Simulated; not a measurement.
An input:

```yaml
crystal:
  lattice:
    - [0.0, 2.0856948521, 2.0856948521]
    - [2.0856948521, 0.0, 2.0856948521]
    - [2.0856948521, 2.0856948521, 0.0]
  atoms:
    - { symbol: As, position: [0.0, 0.0, 0.0] }
hamiltonian:
  xc: lda
  pseudopotentials:
    kind: paw_fr
    paw:
      As: "pseudopotentials/As.paw"
basis:
  ecutwfc: 420
  fft_grid_basis: typed
kpoints:
  mp_grid: { grid: [13, 13, 13], shift: [0, 0, 0] }
magnetization:
  noncollinear: true
  spin_orbit: true
scf:
  occupations: { method: fermi_dirac, width: 0.1 }
output:
  write_density: true
  write_potential: true
  elf: true
  volumetric_format: npy
```

and its output:

```
Warning: the record states the generating functional pbe (its physics header spells it `PBE`), which answers neither for hamiltonian.xc's functional nor for the lda family's — results may be inconsistent (PPs are generated against a specific XC)
Engine: dft, aarch64-unknown-linux-gnu
Pseudopotentials: kind: paw_fr
Pseudopotential: As, paw_fr, valence charge 15, recommended cutoff 420 eV (normal) 
Functional definition: SPW92
  exchange = slater_x
  correlation = pw_c
non-collinear run that drives no moment, with spin-orbit: no starting moment large enough to seed its density (crystal.atoms[].spin), no starting occupations that ask for one, no magnetisation constraint and no magnetic field, so the semilocal B_xc is pinned to zero
Crystal: 1 atoms, lattice volume = 18.146 Å³
Basis set: ecut = 420 eV, 339 PW (Γ)
Bands: 24, of which v1, the nominal top of the filled ones, is band 15 counted from 1 (14 counted from 0)
Symmetry: 48 space group operations + 48 with time reversal
Magnetic group: BNS 225.117 (UNI 1619), of the structure as read, at distance tolerance 2.6e-5 Å
k-points: 84 of 2197
Projection manifold: j_resolved (fully-relativistic pseudo-atomic orbitals)
Non-local potential: As, projectors of the file, l = 0: 2, l = 1: 4, l = 2: 6, l = 3: 2
PAW form: soft (Blöchl's): semilocal exchange-correlation on the pseudo side does not see the compensation charge
PAW frozen core: As, regenerated for the run's functional, and the local potential with it (the file was generated under x = pbe(κ = 0.804, μ = 0.2195149727645171), c = pbe(β = 0.06672455060314922))
PAW one-centre angular grid: As, 590 points (default); XC on 64 Gauss nodes
Initial density: superposition of atomic densities (chi_scale 0.1, normalization cell)
Initial wavefunctions: pseudopotential atomic-orbital guess
Functional: x = slater, c = lda
SCF iter   1: F=—  HF=-4773.292634 eV  |F-HF|=—  |Δ(HF+E_count)|=         —  Δρ=6.81e-3  dr2=7.40e-3  dr2_m=0.00e0 (ungated)  ethr=3.10e-3  |M|=0.00e0 ∫|m|=0.00e0 μB  |m|>n=0.0e0 m-floor=0.0e0 τ_xc=0.0e0  β_m=0.30  ⟨swp⟩=7.4  Hψ=6957  notcnv=0  defer=36
SCF iter   2: F=—  HF=-4773.291821 eV  |F-HF|=—  |Δ(HF+E_count)|=   8.13e-4  Δρ=5.66e-3  dr2=5.31e-3  dr2_m=0.00e0 (ungated)  ethr=4.93e-5  |M|=0.00e0 ∫|m|=0.00e0 μB  |m|>n=0.0e0 m-floor=0.0e0 τ_xc=0.0e0  β_m=0.44  ⟨swp⟩=1.0  Hψ=1344  notcnv=0  defer=152
SCF iter   3: F=—  HF=-4773.290465 eV  |F-HF|=—  |Δ(HF+E_count)|=   1.36e-3  Δρ=1.12e-3  dr2=1.40e-4  dr2_m=0.00e0 (ungated)  ethr=3.54e-5  |M|=0.00e0 ∫|m|=0.00e0 μB  |m|>n=0.0e0 m-floor=0.0e0 τ_xc=0.0e0  β_m=0.52  ⟨swp⟩=2.7  Hψ=1681  notcnv=0  defer=152
SCF iter   4: F=—  HF=-4773.290304 eV  |F-HF|=—  |Δ(HF+E_count)|=   1.62e-4  Δρ=4.97e-4  dr2=4.08e-5  dr2_m=0.00e0 (ungated)  ethr=9.32e-7  |M|=0.00e0 ∫|m|=0.00e0 μB  |m|>n=0.0e0 m-floor=0.0e0 τ_xc=0.0e0  β_m=0.76  ⟨swp⟩=2.0  Hψ=1426  notcnv=0  defer=152
SCF iter   5: F=—  HF=-4773.290201 eV  |F-HF|=—  |Δ(HF+E_count)|=   1.03e-4  Δρ=8.62e-5  dr2=1.18e-6  dr2_m=0.00e0 (ungated)  ethr=2.72e-7  |M|=0.00e0 ∫|m|=0.00e0 μB  |m|>n=0.0e0 m-floor=0.0e0 τ_xc=0.0e0  β_m=0.87  ⟨swp⟩=2.0  Hψ=1488  notcnv=0  defer=152
SCF iter   6: F=-4773.290199 eV  HF=-4773.290200 eV  |F-HF|=9.71e-8  |Δ(HF+E_count)|=   1.14e-6  Δρ=1.60e-5  dr2=4.61e-8  dr2_m=0.00e0 (ungated)  ethr=6.67e-10  |M|=0.00e0 ∫|m|=0.00e0 μB  |m|>n=0.0e0 m-floor=0.0e0 τ_xc=0.0e0  ⟨swp⟩=5.1  Hψ=4543  notcnv=0
SCF 1 converged in 6 iterations: F = -4773.290199 eV  dr2 = 4.61e-8
SCF converged after 6 iterations
Magnetization: |M| = 0.0000 μB,  M = (+0.0000, +0.0000, +0.0000) μB
Absolute magnetization: 0.0000 μB (∫|m|)
  site 0: m = (+0.0000, +0.0000, +0.0000) μB, |m| = 0.0000 μB  (R = 1.22 Å)
Free energy (F): -4773.290199 eV
Harris-Foulkes:  -4773.290200 eV  (|F-HF|=9.71e-8)
Internal energy: -4773.269407 eV  (E = F + TS)
E sigma→0 (E₀):  -4773.279803 eV
Entropy (-TS):   -0.020793 eV (-20.793 meV/atom)
Fermi energy:    13.033887 eV
--- Per-component energies (eV) ---
  E_band       = -199.048072
  E_kinetic    = 103.493515
  E_local      = -1415.391440  (includes V_loc(G=0)·N_el)
  E_nonlocal   = -665.521381
  E_hartree    = 814.999401
  E_xc         = -79.595991
  E_vxc        = -80.290413  (∫ρ·V_xc dr)
  E_paw        = -1752.802801  (= ΣΔE_a)
  E_vpaw       = 228.651547  (= ΣTr[D̂ρ^β])
  E_aug_tail   = 0.000007  (compensation charges beyond the density's cutoff)
  E_ewald      = -1780.532203
  E_core_change = 2.081487  (= ΣΔE_core)
  E_smearing   = -0.020793  (= −TS)
  E_closure    = 0.000000  (closes the sum)
  Σ components = -4773.290199   (vs F -4773.290199, Δ=0.00e0)
--- Band table (eV; the first three rows and the last of 84) ---
  k-point 0: bands = ["-23.7013", "-23.7013", "-23.7013", "-23.7013", "-22.9802", "-22.9802", "-22.9668", "-22.9668", "-22.9668", "-22.9668", "-2.5296", "-2.5296", "18.7118", "18.7118", "19.3182", "19.3182", "19.3182", "19.3182", "25.9093", "25.9093", "25.9093", "25.9093", "25.9477", "25.9477"]
  k-point 1: bands = ["-23.7011", "-23.7011", "-23.7003", "-23.7003", "-22.9791", "-22.9791", "-22.9672", "-22.9672", "-22.9656", "-22.9656", "-2.3847", "-2.3847", "17.8632", "17.8632", "18.8243", "18.8243", "19.1453", "19.1453", "25.2524", "25.2524", "26.2367", "26.2367", "26.2533", "26.2533"]
  k-point 2: bands = ["-23.7006", "-23.7006", "-23.6975", "-23.6975", "-22.9763", "-22.9763", "-22.9681", "-22.9681", "-22.9621", "-22.9621", "-1.9518", "-1.9518", "15.4475", "15.4475", "18.3770", "18.3770", "18.7387", "18.7387", "24.4606", "24.4606", "26.8637", "26.8637", "26.8684", "26.8684"]
  k-point 83: bands = ["-23.6901", "-23.6901", "-23.6851", "-23.6851", "-22.9687", "-22.9687", "-22.9557", "-22.9557", "-22.9450", "-22.9450", "4.3215", "4.3215", "8.8932", "8.8932", "9.6316", "9.6316", "11.5356", "11.5356", "24.1089", "24.1089", "26.2662", "26.2662", "27.6530", "27.6530"]
```

The run behind this took 4.2 s of wall time on 2 threads of Arm Neoverse V1. The host was shared, so the time is rough. The program was a development build.
